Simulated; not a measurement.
# Charge transition levels of Ag started on a Ga site in zincblende GaAs

Supercell of 64 atoms (a = 11.320 Å, b = 11.320 Å, c = 11.320 Å, α = 90.00°, β = 90.00°, γ = 90.00°), the single k point (¼, ¼, ¼) without its symmetry partners, the program with PAW and plane waves, without spin–orbit coupling. Each charge state was relaxed with PBEsol; other functionals are single points on PBEsol atoms; where several starts ran, each row takes the lowest. The valence top and gap of the host come from its small cell on a dense mesh, with the band extrema sought between the mesh points, lined up by the mean potential. Energies hold the monopole and alignment terms (assumed dielectric constant 12.9) and put the Fermi level at the host's valence top.

PBEsol (host gap 0.42 eV):

| charge | energy less that of q = +1 (eV) | moment (μB) | nearest atoms to the placed atom or the middle of the vacant sites (Å) |
| --- | --- | --- | --- |
| +1* | 0.000 | 1.0 | As 2.47, As 2.51, As 2.51, As 2.51 |
| −1* | 0.103 | 1.0 | As 2.47, As 2.49, As 2.49, As 2.51 |

(1) Where do the PBEsol transition levels lie? A level (q/q′) is [E(q′) − E(q)]/(q − q′).

r²SCAN (host gap 0.99 eV):

```csv
charge,energy less that of q = +1 (eV),moment (μB),nearest atoms to the placed atom or the middle of the vacant sites (Å)
+1*,0.000,1.0,"As 2.47, As 2.51, As 2.51, As 2.51"
−1*,0.185,1.0,"As 2.47, As 2.50, As 2.50, As 2.50"
```

(2) Where do the r²SCAN transition levels lie? A level (q/q′) is [E(q′) − E(q)]/(q − q′).

* the charge sits partly or wholly in a band of the host, so this cell can't place a level with this state, and a match or miss with it says little.

A level within a few tenths of an eV of an edge may be shallow, or near the edge only because that functional's gap is too small. A cell of this size at one k point can't place a shallow carrier.

By PBEsol the host's top filled band at this k point lies 0.24 eV below the valence top and its lowest empty band 0.61 eV above the conduction edge. By r²SCAN the host's top filled band at this k point lies 0.25 eV below the valence top and its lowest empty band 0.50 eV above the conduction edge. A charge in those bands shifts the levels by as much, and the point-charge term doesn't apply to it.

Results:

(1) Among the charges computed, from the valence top: (+1/−1) at 0.05 eV (with a starred state), across charges that are missing here (it is a level only if those are never the lowest).

(2) Among the charges computed, from the valence top: (+1/−1) at 0.09 eV (with a starred state), across charges that are missing here (it is a level only if those are never the lowest).

Silver brings one valence s electron to a site where gallium supplies three, so substitutional Ag should be a double acceptor, with its filled 4d shell lying below the holes. These holes belong mainly to As 4p combinations with some Ag d admixture. The computed energies neither establish nor contradict this picture: the apparent +1/−1 crossing isn't evidence of donor action or of a negative-U centre, and its shift between functionals can't be read as a change in acceptor depth.

The shortest Ag–As distances barely change when two electrons are added, which suggests that these electrons enter spread-out valence states rather than a strongly localised Ag–As orbital. Both charge states have an odd number of electrons, so an unpaired spin is expected in each. The moment of 1.0 μB therefore doesn't show a local moment on silver. The most informative missing state is −2, in which both acceptor holes would be filled; without it, the second ionisation of the acceptor remains untested.

Wall-clock times, where recorded: PBEsol single point (3 runs, 2 to 4 atoms), 1.6 to 8.4 s each on 2 to 8 threads, plus one NVIDIA GB300 GPU for one of the runs; PBEsol relaxation (2 runs, 64 atoms), 8.2 to 8.5 s each on one NVIDIA H100 GPU, with 11 threads; r2SCAN single point (5 runs, 2 to 64 atoms), 1.7 to 17 s each on 2 to 11 threads, plus one NVIDIA GB300 or H100 GPU for 3 of the runs. They ran on 2 to 11 threads of AMD EPYC 7R13 or Arm Neoverse V2 (where recorded), plus one NVIDIA GB300 or H100 GPU for 6 of the runs. Each time covers all that its run computed. Some machines were shared, and the program was a development build.
